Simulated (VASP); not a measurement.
# CsPbBr₃: A machine-learned force field beside DFT: cell, elastic constants, vibrations

CsPbBr₃, Pm-3m (no. 221), 5 atoms in the cell. PBEsol, machine-learned force field beside DFT: cell, elastic constants, modes; PAW potentials Pb, Cs_sv, Br (PBE set).

Atoms in the training cell: 40; Temperature the field is meant for (K): 300.

## Input

INCAR.step1:
```
SYSTEM = CsPbBr3
PREC = Accurate
ENCUT = 290
EDIFF = 1E-7
ISMEAR = 0
SIGMA = 0.05
ALGO = Normal
LREAL = .FALSE.
LASPH = .TRUE.
NELM = 80
NELMIN = 4
LWAVE = .FALSE.
LCHARG = .FALSE.
GGA = PS
IBRION = 2
ISIF = 3
NSW = 80
EDIFFG = -0.002
KPAR = 4
```

INCAR.step2, as INCAR.step1 but for:
```
- EDIFF = 1E-7
- IBRION = 2
- NSW = 80
- EDIFFG = -0.002
+ EDIFF = 1E-8
+ IBRION = 6
+ NFREE = 2
+ POTIM = 0.015
+ NSW = 1
```

INCAR.step3:
```
SYSTEM = CsPbBr3
ML_LMLFF = .TRUE.
ML_MODE = run
LWAVE = .FALSE.
LCHARG = .FALSE.
IBRION = 2
ISIF = 3
NSW = 300
EDIFFG = -0.002
```

INCAR.step4:
```
SYSTEM = CsPbBr3
ML_LMLFF = .TRUE.
ML_MODE = run
LWAVE = .FALSE.
LCHARG = .FALSE.
IBRION = 6
ISIF = 3
NFREE = 2
POTIM = 0.015
NSW = 1
```

KPOINTS.step1:
```
k-points
0
Gamma
  4 4 4
```

KPOINTS.step3:
```
k-points
0
Gamma
  1 1 1
```

POSCAR.step1:
```
CsPbBr3
1.0
    5.8700000000      0.0000000000      0.0000000000
    0.0000000000      5.8700000000      0.0000000000
    0.0000000000      0.0000000000      5.8700000000
Pb Cs Br
1 1 3
Direct
    0.5000000000      0.5000000000      0.5000000000
    0.0000000000      0.0000000000      0.0000000000
    0.5000000000      0.5000000000      0.0000000000
    0.5000000000      0.0000000000      0.5000000000
    0.0000000000      0.5000000000      0.5000000000
```

Commands (each step's output is kept before the next begins):
```
cat potpaw_PBE.64/Pb/POTCAR potpaw_PBE.64/Cs_sv/POTCAR potpaw_PBE.64/Br/POTCAR > POTCAR
cp INCAR.step1 INCAR
cp KPOINTS.step1 KPOINTS
cp POSCAR.step1 POSCAR
mpirun -np 4 vasp_std > vasp.out
cp CONTCAR POSCAR
cp INCAR.step2 INCAR
mpirun -np 4 vasp_std > vasp.out
cp ../ML_FF.fit ML_FF
cp INCAR.step3 INCAR
cp KPOINTS.step3 KPOINTS
cp POSCAR.step1 POSCAR
mpirun -np 1 vasp_gam > vasp.out
cp CONTCAR POSCAR
cp INCAR.step4 INCAR
mpirun -np 1 vasp_gam > vasp.out
```

## Result

- Volume (Å³/atom), DFT: 40.525
- Volume (Å³/atom), force field: 42.714
- Bulk modulus (GPa), DFT: 23
- Bulk modulus (GPa), force field: 21
- Shear modulus (GPa), DFT: 9
- Shear modulus (GPa), force field: 7
- Volume error (%): 5.40
- Frequency error, modes paired by rank (cm⁻¹): 54.5

Elastic constants (GPa):

|  | DFT | Force field |
|---|---|---|
| C11 | 54.3 | 51.2 |
| C12 | 6.8 | 6.4 |
| C13 | 6.8 | 6.4 |
| C22 | 54.3 | 51.2 |
| C23 | 6.8 | 6.4 |
| C33 | 54.3 | 51.2 |
| C44 | 4.2 | 2.0 |
| C55 | 4.2 | 2.0 |
| C66 | 4.2 | 2.0 |

Modes of this cell (cm⁻¹):

| Mode | DFT | Force field |
|---|---|---|
| 1 | -17.8 | -60.4 |
| 2 | -17.8 | -60.4 |
| 3 | -17.8 | -60.4 |
| 4 | -7.7 | -50.1 |
| 5 | -7.7 | -50.1 |
| 6 | -7.7 | -50.1 |
| 7 | 0.3 | -42.9 |
| 8 | 0.3 | -42.9 |
| 9 | 0.3 | -42.9 |
| 10 | 31.3 | -0.0 |
| 11 | 31.3 | -0.0 |
| 12 | 31.3 | -0.0 |
| 13 | 99.5 | 8.1 |
| 14 | 99.5 | 8.1 |
| 15 | 99.5 | 8.1 |

ML_LOGFILE:
```
ML_LOGFILE 0.2.5

* MEMORY INFORMATION ********************

Estimated memory consumption for ML force field generation (MB):

Persistent allocations for force field  :    365.2
|
|-- CMAT for basis  :    103.9
|-- SINV for basis  :     69.2
|-- FMAT for basis  :      0.0
|-- DESC for basis  :     74.7
|-- DESC product matrix  :     34.6

Persistent allocations for ab initio data     :      0.0
|
|-- Ab initio data  :      0.0
|-- Ab initio data (new)  :      0.0

Temporary allocations for sparsification  :      0.0
|
|-- SVD matrices  :      0.0

Other temporary allocations  :      6.2
|
|-- Descriptors  :      0.0
|-- Regression  :      0.0
|-- Prediction  :      6.2

Total memory consumption  :    371.4

********************

* MACHINE LEARNING SETTINGS ********************

General settings
------------------------------------------------------------
Machine learning operation mode in strings (supertag)  :           run (I) ML_MODE
Machine learning operation mode  :             2     ML_ISTART
Machine learning force field type  :        kernel     ML_TYPE
Controls the verbosity of the output at each MD step when machine learning is used  :             0     ML_OUTPUT_MODE
[... 200 lines left out ...]

Program part                                         system clock (sec)       cpu time (sec)
---------------------------------------------------|--------------------|-------------------
Setup (file I/O, parameters,...)                   |              0.399 |              0.399
Descriptor and design matrix                       |              0.000 |              0.000
Sparsification of configurations                   |              0.096 |              0.096
Regression                                         |              0.000 |              0.000
Prediction                                         |              0.097 |              0.097
---------------------------------------------------|--------------------|-------------------
TOTAL                                              |              0.592 |              0.592

********************
```

ML_LOGFILE.step3:
```
ML_LOGFILE 0.2.5

* MEMORY INFORMATION ********************

Estimated memory consumption for ML force field generation (MB):

Persistent allocations for force field  :    365.2
|
|-- CMAT for basis  :    103.9
|-- SINV for basis  :     69.2
|-- FMAT for basis  :      0.0
|-- DESC for basis  :     74.7
|-- DESC product matrix  :     34.6

Persistent allocations for ab initio data     :      0.0
|
|-- Ab initio data  :      0.0
|-- Ab initio data (new)  :      0.0

Temporary allocations for sparsification  :      0.0
|
|-- SVD matrices  :      0.0

Other temporary allocations  :      6.2
|
|-- Descriptors  :      0.0
|-- Regression  :      0.0
|-- Prediction  :      6.2

Total memory consumption  :    371.4

********************

* MACHINE LEARNING SETTINGS ********************

General settings
------------------------------------------------------------
Machine learning operation mode in strings (supertag)  :           run (I) ML_MODE
Machine learning operation mode  :             2     ML_ISTART
Machine learning force field type  :        kernel     ML_TYPE
Controls the verbosity of the output at each MD step when machine learning is used  :             0     ML_OUTPUT_MODE
[... 190 lines left out ...]

Program part                                         system clock (sec)       cpu time (sec)
---------------------------------------------------|--------------------|-------------------
Setup (file I/O, parameters,...)                   |              0.397 |              0.397
Descriptor and design matrix                       |              0.000 |              0.000
Sparsification of configurations                   |              0.097 |              0.097
Regression                                         |              0.000 |              0.000
Prediction                                         |              0.014 |              0.014
---------------------------------------------------|--------------------|-------------------
TOTAL                                              |              0.509 |              0.509

********************
```

Limits: Negative frequencies stand for imaginary ones, so the lattice is unstable in DFT, the field or both, and pairing by rank mixes modes.

VASP 6.6.1 took 140 s on 4 cores (Intel Xeon 6975P-C (Granite Rapids)), a shared host.
